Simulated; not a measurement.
**Polymorphs and borrowed structures of K2ZnI4**

K2ZnI4 was placed in 7 structures, borrowed from other compounds or built from prototypes, and relaxed with PBEsol and then r2SCAN+rVV10, symmetry kept. Energies are static, from a final single point; gaps are the least over its mesh and special points. All cells are spin-unpolarised, without nuclear motion, and some may be hypothetical.

```tsv
start	ends in	volume (Å³/atom)	energy, r2SCAN+rVV10 (meV/atom)	gap, r2SCAN+rVV10 (eV)	shaken (PBEsol)
Li2VF4 type (No. 139)	I4/mmm	42.24	150	2.02	falls 156 meV
Cu2WS4 type (No. 111)	P-42m	56.11	97	3.57	falls 46 meV
Cu2HgI4 type (No. 121)	I-42m	54.23	79	4.07	falls 43 meV
K2PdCl4 type (No. 123)	P4/mmm	42.08	102	2.00	falls 98 meV
Al2ZnS4 type (No. 82)	I-4	40.78	0	3.74	falls 10 meV
K2MgH4 type (No. 139)	I4/mmm	39.31	84	1.57	returns (7 atoms)
Cu2HgI4 type (No. 111)	P-42m	49.94	86	3.49	falls 51 meV
```
Energies count from the lowest cell; the last column tells what a randomly displaced small cell does when relaxed without symmetry, which tests only the distortions that fit it.

Of the symmetric cells the lowest is the one started from Al2ZnS4 type (No. 82), which ends in I-4 (No. 82), 79 meV an atom below the next (Cu2HgI4 type (No. 121)). With PBEsol some shaken cells land within 15 meV an atom of the lowest symmetric one. Other structures, not tried here, could lie lower.

The cells shaken are PBEsol's, whose volumes can differ from those tabled by ten per cent. The falls are PBEsol's, in meV an atom on the shaken cell's own mesh; a cell that falls isn't a minimum, and its place in the table may change once it distorts.

The cells in order of energy (the first three):
- Al2ZnS4 type (No. 82): I-4, 40.78 Å³ an atom. Around K lie 8 I at 3.55–3.93 Å; around K lie 4 I at 3.41 Å; around Zn lie 4 I at 2.62 Å; around I lie 1 Zn at 2.62 Å and 3 K at 3.41–3.93 Å.
- Cu2HgI4 type (No. 121): I-42m, 54.23 Å³ an atom. Around K lie 4 I at 3.39 Å; around Zn lie 4 I at 2.62 Å; around I lie 1 Zn at 2.62 Å and 2 K at 3.39 Å.
- K2MgH4 type (No. 139): I4/mmm, 39.31 Å³ an atom. Around K lie 9 I at 3.46–4.03 Å; around Zn lie 6 I at 2.81–2.83 Å; around I lie 2 Zn at 2.83 Å and 4 K at 3.67 Å; around I lie 1 Zn at 2.81 Å and 5 K at 3.46–4.03 Å.

The lowest symmetric cell:
```xyz
7
Lattice="-4.1455 4.1455 4.1523 4.1455 -4.1455 4.1523 4.1455 4.1455 -4.1523" Properties=species:S:1:pos:R:3 pbc="T T T"
K     0.0000    0.0000    4.1523
K     4.1455    0.0000    2.0762
Zn    0.0000    0.0000    0.0000
I     1.7885    1.3272   -1.3825
I     2.3570    2.8183    2.7699
I     6.9638    1.7885    1.3825
I    -2.8183    2.3570    5.5348
```

Spin-orbit coupling is left out, which matters wherever the heavy atoms make up the band edges.

For some runs the program warns that the potential is rough where the density is thin, which bears on the empty states there.

Wall times with 7 atoms in the input: r2SCAN+rVV10 single point (7 runs), 29 to 68 s each; PBEsol relaxation (14 runs), 29 s to 12 min each; r2SCAN+rVV10 relaxation (7 runs), 88 s to 6.1 min each. They ran on 4 threads of Arm Neoverse V1 or Arm Neoverse V2. Launch command: `dft run input.yaml --threads 4 --pin off --max-ram 4608MiB --backend cpu --events-out ev --progress --plain --runs-dir out`. The times give a sense of scale, and aren't a controlled comparison. The hosts were shared with other jobs. The program was a development build.
